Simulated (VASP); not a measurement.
# CoSi2 in VASP: work function with PBE

Aim: the work function of CoSi2 with PBE.

All numbers are computed with VASP 6.6.1; they aren't measurements. Logs are shortened: lines on timing, memory, paths and dates and some standing lists are left out, and cuts for length are marked.

### Step 1. The slab as given

The cell holds a slab with vacuum, 6 atoms: a = 3.867 Å, b = 3.867 Å, c = 36.794 Å, α = 90.00°, β = 90.00°, γ = 120.00°.

The cell was built by a generator and needn't be a form met in nature.

### Step 2. Work function, PBE

Input file INCAR:

```
SYSTEM = CoSi2
  PREC = Accurate
  ENCUT = 520
  EDIFF = 1E-6
  ISMEAR = 1
  SIGMA = 0.1
  LREAL = .False.
  LASPH = .True.
  NELM = 150
  ALGO = Fast
  ISIF = 2
  LWAVE = .False.
  LCHARG = .True.
  LDIPOL = .True.
  IDIPOL = 3
  DIPOL = 0.5 0.5 0.500
  GGA = PE
  LVHAR = .True.
  LVACPOTAV = .True.
  KPAR = 2
```

Input file KPOINTS:

```
Automatic mesh
0
Gamma
  10 10 1
  0 0 0
```

Input file POSCAR:

```
CoSi2                                   
1.0
    3.8668983000      0.0000000000      0.0000000000
   -1.9334491000      3.3488322000      0.0000000000
    0.0000000000      0.0000000000     36.7943833900
  Si              Co            
     4     2
Direct
     0.0000000000000000    1.0000000000000000    0.4412630814121471
     0.3333330000000032    0.6666669999999968    0.4791819039567147
     0.6666669999999968    0.3333330000000032    0.5208180960432851
     0.0000000000000000    0.0000000000000000    0.5587369185878528
     0.6666669999999968    0.3333330000000032    0.4584518350190446
     0.3333330000000032    0.6666669999999968    0.5415481649809554
```

Potentials or basis: VASP PAW PBE potentials, release 64 (Si, Co).

On the command line:

```console
$ cat potpaw_PBE.64/Si/POTCAR potpaw_PBE.64/Co/POTCAR > POTCAR
$ mpirun -np 2 vasp_std > vasp.out
```

OUTCAR:

```text
SYSTEM = CoSi2
   PREC = Accurate
   ENCUT = 520
   EDIFF = 1E-6
   ISMEAR = 1
   LREAL = .False.
   LASPH = .True.
   NELM = 150
   ISIF = 2
   GGA = PE

 ion  position               nearest neighbor table
   1  0.000  0.000  0.441-   5 2.32   5 2.32   5 2.32   2 2.63   2 2.63   2 2.63
   2  0.333  0.667  0.479-   6 2.29   5 2.36   5 2.36   5 2.36   1 2.63   1 2.63   1 2.63   3 2.71
                             3 2.71   3 2.71
   3  0.667  0.333  0.521-   5 2.29   6 2.36   6 2.36   6 2.36   4 2.63   4 2.63   4 2.63   2 2.71
                             2 2.71   2 2.71
   4  0.000  0.000  0.559-   6 2.32   6 2.32   6 2.32   3 2.63   3 2.63   3 2.63
   5  0.667  0.333  0.458-   3 2.29   1 2.32   1 2.32   1 2.32   2 2.36   2 2.36   2 2.36
   6  0.333  0.667  0.542-   2 2.29   4 2.32   4 2.32   4 2.32   3 2.36   3 2.36   3 2.36

  LATTYP: Found a hexagonal cell.
 ALAT       =     3.8668983000
 C/A-ratio  =     9.5152187969

  Lattice vectors:

 A1 = (   3.8668983000,   0.0000000000,   0.0000000000)
 A2 = (  -1.9334491000,   3.3488322000,   0.0000000000)
 A3 = (   0.0000000000,   0.0000000000,  36.7943833900)

Analysis of symmetry for initial positions (statically):
=====================================================================
 Subroutine PRICEL returns:
 Original cell was already a primitive cell.

 Routine SETGRP: Setting up the symmetry group for a
 hexagonal supercell.

 Subroutine GETGRP returns: Found 12 space group operations
 (whereof 12 operations were pure point group operations)
 out of a pool of 24 trial point group operations.

The static configuration has the point symmetry D_3d.

Analysis of symmetry for dynamics (positions and initial velocities):
=====================================================================
 Subroutine PRICEL returns:
 Original cell was already a primitive cell.

 Routine SETGRP: Setting up the symmetry group for a
 hexagonal supercell.

 Subroutine GETGRP returns: Found 12 space group operations
 (whereof 12 operations were pure point group operations)
 out of a pool of 24 trial point group operations.

The dynamic configuration has the point symmetry D_3d.

 Subroutine INISYM returns: Found 12 space group operations
 (whereof 12 operations are pure point group operations),
 and found     1 'primitive' translations

----------------------------------------------------------------------------------------

                                     Primitive cell

  volume of cell :     476.4723

  direct lattice vectors                    reciprocal lattice vectors
     3.866898300  0.000000000  0.000000000     0.258605198  0.149305775  0.000000000
    -1.933449100  3.348832200  0.000000000     0.000000000  0.298611558  0.000000000
     0.000000000  0.000000000 36.794383390     0.000000000  0.000000000  0.027178061

  length of vectors
     3.866898300  3.866898308 36.794383390     0.298611558  0.298611558  0.027178061

  position of ions in fractional coordinates (direct lattice)
     0.000000000  0.000000000  0.441263081
     0.333333000  0.666667000  0.479181904
     0.666667000  0.333333000  0.520818096
     0.000000000  0.000000000  0.558736919
     0.666667000  0.333333000  0.458451835
     0.333333000  0.666667000  0.541548165

  ion indices of the primitive-cell ions
   primitive index   ion index
                 1           1
                 2           2
                 3           3
                 4           4
                 5           5
                 6           6

----------------------------------------------------------------------------------------

 KPOINTS: Automatic mesh

Automatic generation of k-mesh.
 Grid dimensions read from file:
 generate k-points for:   10   10    1

 Generating k-lattice:

  Cartesian coordinates                     Fractional coordinates (reciprocal lattice)
     0.025860520  0.014930578  0.000000000     0.100000000 -0.000000000  0.000000000
     0.000000000  0.029861156  0.000000000     0.000000000  0.100000000  0.000000000
     0.000000000  0.000000000  0.027178061     0.000000000  0.000000000  1.000000000

  Length of vectors
     0.029861156  0.029861156  0.027178061

  Shift w.r.t. Gamma in fractional coordinates (k-lattice)
     0.000000000  0.000000000  0.000000000

 Subroutine IBZKPT returns following result:
 ===========================================

 Found     14 irreducible k-points:

 Following reciprocal coordinates:
            Coordinates               Weight
  0.000000  0.000000  0.000000      1.000000
  0.100000 -0.000000  0.000000      6.000000
  0.200000 -0.000000  0.000000      6.000000
  0.300000  0.000000  0.000000      6.000000
  0.400000 -0.000000  0.000000      6.000000
  0.500000 -0.000000  0.000000      3.000000
  0.100000  0.100000  0.000000      6.000000
  0.200000  0.100000  0.000000     12.000000
  0.300000  0.100000  0.000000     12.000000
  0.400000  0.100000  0.000000     12.000000
  0.200000  0.200000  0.000000      6.000000
  0.300000  0.200000  0.000000     12.000000
  0.400000  0.200000  0.000000      6.000000
  0.300000  0.300000  0.000000      6.000000
   k-points           NKPTS =     14   k-points in BZ     NKDIM =     14   number of bands    NBANDS=     21
   number of dos      NEDOS =    301   number of ions     NIONS =      6
   total plane-waves  NPLWV = 252000
   dimension x,y,z NGX =    30 NGY =   30 NGZ =  280
   dimension x,y,z NGXF=    60 NGYF=   60 NGZF=  560
   ions per type =               4   2
   NGX,Y,Z   is equivalent  to a cutoff of  12.90, 12.90, 12.65 a.u.
   NGXF,Y,Z  is equivalent  to a cutoff of  25.80, 25.80, 25.30 a.u.
 SYSTEM =  CoSi2
   PREC   = accura    normal or accurate (medium, high low for compatibility)
   ISTART =      0    job   : 0-new  1-cont  2-samecut
   ICHARG =      2    charge: 1-file 2-atom 10-const
   ISPIN  =      1    spin polarized calculation?
   LNONCOLLINEAR =      F non collinear calculations
   LSORBIT =      F    spin-orbit coupling
   LASPH  =      T    aspherical Exc in radial PAW
   ENCUT  =  520.0 eV  38.22 Ry    6.18 a.u.   7.19  7.19 68.41*2*pi/ulx,y,z
   NELM   =    150;   NELMIN=  2; NELMDL= -5     # of ELM steps
   EDIFF  = 0.1E-05   stopping-criterion for ELM
   LREAL  =      F    real-space projection
   EDIFFG = 0.1E-04   stopping-criterion for IOM
   NSW    =      0    number of steps for IOM
   IBRION =     -1    ionic relax: 0-MD 1-quasi-New 2-CG
   NFREE  =      0    steps in history (QN), initial steepest desc. (CG)
   ISIF   =      2    stress and relaxation
   ISYM   =      2    0-nonsym 1-usesym 2-fastsym
   POTIM  = 0.5000    time-step for ionic-motion
   TEBEG  =    0.0;   TEEND  =   0.0 temperature during run
   PSTRESS=    0.0 pullay stress
   NELECT =      34.0000    total number of electrons
   NUPDOWN=      -1.0000    fix difference up-down
   EMIN   =  10.00;   EMAX   =-10.00  energy-range for DOS
   EFERMI =   0.00;   METHOD = LEGACY
   ISMEAR =     1;   SIGMA  =   0.10  broadening in eV -4-tet -1-fermi 0-gaus
   EFERMI_NEDOS =   21; number of points for ismear=-14 and -15
   IALGO  =     68    algorithm
   IMIX   =      4    mixing-type and parameters
     AMIX     =   0.40;   BMIX     =  1.00
     AMIX_MAG =   1.60;   BMIX_MAG =  1.00
  volume/ion in A,a.u.               =      79.41       535.90
  Fermi-wavevector in a.u.,A,eV,Ry     =   0.679029  1.283180  6.273387  0.461081
  Thomas-Fermi vector in A             =   1.757107
   LORBIT       =      0    0 simple, 1 ext, 2 COOP (PROOUT), +10 PAW based schemes
   GGA     = PE    functional components
   LHFCALC =     F    Hartree Fock is set to
   AEXX    =    0.0000 exact exchange contribution
   IVDW    =     0    specifies the selected vdW correction
   LEPSILON=     F    determine dielectric tensor
   LRPA    =     F    only Hartree local field effects (RPA)
 non-spin polarized calculation
 RMM-DIIS sequential band-by-band and
 Methfessel and Paxton  Order N= 1 SIGMA  =   0.10
  energy-cutoff  :      520.00
  volume of cell :      476.47
 maximum number of plane-waves:     12883
 NGX is ok and might be reduce to    30
   NGX = 15   NGY = 15   NGZ =137

 number of electron      33.9999993 magnetization

 dipolmoment           0.000000      0.000000     -0.000000 electrons x Angstroem

 Free energy of the ion-electron system (eV)
  ---------------------------------------------------
  ext. energy  EPLUGINS =         0.00000000
  ---------------------------------------------------
  free energy    TOTEN  =       -36.30442589 eV

  energy without entropy =      -36.30265623  energy(sigma->0) =      -36.30383600

 E-fermi :  -2.6579     XC(G=0):  -2.4421

 val. band max:       -2.7009991489   @ k =   0.1000   0.1000   0.0000
 cond. band min:      -2.6230678907   @ k =   0.3000   0.2000   0.0000
 fundamental gap:      0.0779312581
 Fermi energy:        -2.6579205646

 k-point     1 :       0.0000    0.0000    0.0000
  band No.  band energies     occupation
      1     -14.9552      2.00000
      2     -12.9536      2.00000
      3      -9.3619      2.00000
      4      -6.3983      2.00000
      5      -6.3983      2.00000
      6      -6.1663      2.00000
[... 13 lines left out ...]
     20      -0.1502      0.00000
     21      -0.1502      0.00000

 k-point     2 :       0.1000   -0.0000    0.0000
  band No.  band energies     occupation
      1     -14.8272      2.00000
      2     -12.8273      2.00000
      3      -9.3072      2.00000
      4      -6.9177      2.00000
      5      -6.4106      2.00000
      6      -6.3503      2.00000
[... 13 lines left out ...]
     20      -0.2961      0.00000
     21      -0.0671      0.00000

 k-point     3 :       0.2000   -0.0000    0.0000
  band No.  band energies     occupation
      1     -14.4464      2.00000
      2     -12.4551      2.00000
      3      -9.2087      2.00000
      4      -7.8198      2.00000
      5      -6.8260      2.00000
      6      -6.4083      2.00000
[... 13 lines left out ...]
     20      -0.3999      0.00000
     21       0.2988      0.00000

 k-point     4 :       0.3000    0.0000    0.0000
  band No.  band energies     occupation
      1     -13.8235      2.00000
      2     -11.8640      2.00000
      3      -9.5368      2.00000
      4      -8.5553      2.00000
      5      -7.3842      2.00000
      6      -6.3877      2.00000
[... 13 lines left out ...]
     20      -0.7372     -0.00000
     21       0.2795      0.00000

 k-point     5 :       0.4000   -0.0000    0.0000
  band No.  band energies     occupation
      1     -12.9832      2.00000
      2     -11.2087      2.00000
      3     -10.5133      2.00000
      4      -9.0313      2.00000
      5      -7.6677      2.00000
      6      -6.3714      2.00000
[... 13 lines left out ...]
     20      -0.9246     -0.00000
     21      -0.0365      0.00000
[... 142 lines left out ...]
     20      -0.4009      0.00000
     21       0.7377      0.00000

 k-point    12 :       0.3000    0.2000    0.0000
  band No.  band energies     occupation
      1     -12.6312      2.00000
      2     -10.9375      2.00000
      3     -10.2404      2.00000
      4      -9.6013      2.00000
      5      -7.6716      2.00000
      6      -7.0511      2.00000
[... 13 lines left out ...]
     20      -0.8960     -0.00000
     21       0.5802      0.00000

 k-point    13 :       0.4000    0.2000    0.0000
  band No.  band energies     occupation
      1     -11.7973      2.00000
      2     -11.4384      2.00000
      3     -10.1243      2.00000
      4      -9.9041      2.00000
      5      -8.0515      2.00000
      6      -6.7837      2.00000
[... 13 lines left out ...]
     20      -1.3204     -0.00000
     21       0.3827      0.00000

 k-point    14 :       0.3000    0.3000    0.0000
  band No.  band energies     occupation
      1     -11.7565      2.00000
      2     -10.9001      2.00000
      3     -10.4904      2.00000
      4     -10.0051      2.00000
      5      -7.8714      2.00000
      6      -7.3179      2.00000
[... 13 lines left out ...]
     20      -1.4049     -0.00000
     21       1.0434      0.00000

------------------------ aborting loop because EDIFF is reached ----------------------------------------

 vacuum level on the upper side and lower side of the slab       (xc-potential included)        -0.140        -0.140

  FORCE on cell =-STRESS in cart. coord.  units (eV):
  Direction    XX          YY          ZZ          XY          YZ          ZX
  --------------------------------------------------------------------------------------
  -------------------------------------------------------------------------------------
  Total       -4.3213336     -4.3213337      0.0069635     -0.0000001     -0.0000000     -0.0000000
  in kB      -14.5308398    -14.5308401      0.0234153     -0.0000002     -0.0000000     -0.0000000
  external PRESSURE =      -9.6794215 kB  Pullay stress =       0.0000000 kB

 VOLUME and BASIS-vectors are now :
 -----------------------------------------------------------------------------
  energy-cutoff  :      520.00
  volume of cell :      476.47
      direct lattice vectors                 reciprocal lattice vectors
     3.866898300  0.000000000  0.000000000     0.258605198  0.149305775  0.000000000
    -1.933449100  3.348832200  0.000000000     0.000000000  0.298611558  0.000000000
     0.000000000  0.000000000 36.794383390     0.000000000  0.000000000  0.027178061

 POSITION                                       TOTAL-FORCE (eV/Angst)
 -----------------------------------------------------------------------------------
      0.00000      0.00000     16.23600         0.000000      0.000000      0.002443
     -0.00000      2.23256     17.63120         0.000000     -0.000000     -0.020046
      1.93345      1.11628     19.16318        -0.000000      0.000000      0.020046
      0.00000      0.00000     20.55838         0.000000      0.000000     -0.002443
      1.93345      1.11628     16.86845        -0.000000      0.000000      0.001125
     -0.00000      2.23256     19.92593         0.000000      0.000000     -0.001125
 -----------------------------------------------------------------------------------
    total drift:                                0.000000      0.000000      0.000000

  FREE ENERGIE OF THE ION-ELECTRON SYSTEM (eV)
  ---------------------------------------------------
  free  energy   TOTEN  =       -36.3044258876 eV

  energy  without entropy=      -36.3026562286  energy(sigma->0) =      -36.30383600

 vacuum level on the upper side and lower side of the slab         2.459         2.459
```

Run time: 1.7 min. Hardware: 2 MPI ranks of AMD EPYC 9R45 (Zen 5), shared host; peak memory 0.59 GiB.

Results:

| Quantity | Value |
| --- | --- |
| Free energy | -36.3044 eV |
| Largest force | 0.020 eV/Å |
| Band gap on the k mesh | none (metal or under the smearing width) |
| Work function of the upper face | 5.12 eV |
| Work function of the lower face | 5.12 eV |

Forces on the atoms (eV/Å):
```
Si   0.000  0.000  0.002
Si   0.000  0.000 -0.020
Si   0.000  0.000  0.020
Si   0.000  0.000 -0.002
Co   0.000  0.000  0.001
Co   0.000  0.000 -0.001
```

Spin polarisation is off, so any magnetic state and its effect on volume and gap are missing.
